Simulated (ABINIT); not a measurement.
The system is AlSi2Cl.

```
Al Si Cl
1.0
     3.75056    0.00000    0.00000
    -1.87528    3.24808    0.00000
     0.00000    0.00000    5.90230
Al Si Cl
1 2 1
Direct
  0.66667 0.33333 0.18461
  0.33333 0.66667 0.07028
  0.66667 0.33333 0.56628
  0.00000 0.00000 0.79974
```

The cell was built by a generator and needn't be a form met in nature.

Program: ABINIT 10.8.3 (patched build). Alike in all runs: task single point; no spin polarisation; cell as given; k mesh 6 × 6 × 4; smearing fermi-dirac 0.05 eV.

Order these runs on this cell by their pressure, lowest first.
A. level PBE; potentials or basis SPMS NC PBE v1.0; cutoff (eV) 490
B. level LDA-Teter; potentials or basis PseudoDojo NC SR LDA v0.4 stringent; cutoff (eV) 762
C. level WC; potentials or basis PseudoDojo NC SR PBEsol v0.4.1 standard; cutoff (eV) 789

B (15.5 GPa), C (18.0 GPa), A (20.2 GPa).

Caveats: so large a pressure means that the cell lies far from this level's equilibrium, or that cutoff or potentials fall short; the potentials were made for another functional, which shifts forces and pressure (some runs).

Not every run made on this cell is shown here.

Timing: 3 timed runs behind this (inputs of 4 atoms) needed 30 to 56 s of wall time each, on one thread of Intel Xeon Platinum 8259CL (Skylake/Cascade Lake) or Intel Xeon Platinum 8375C (Ice Lake). The hosts were shared with other jobs.
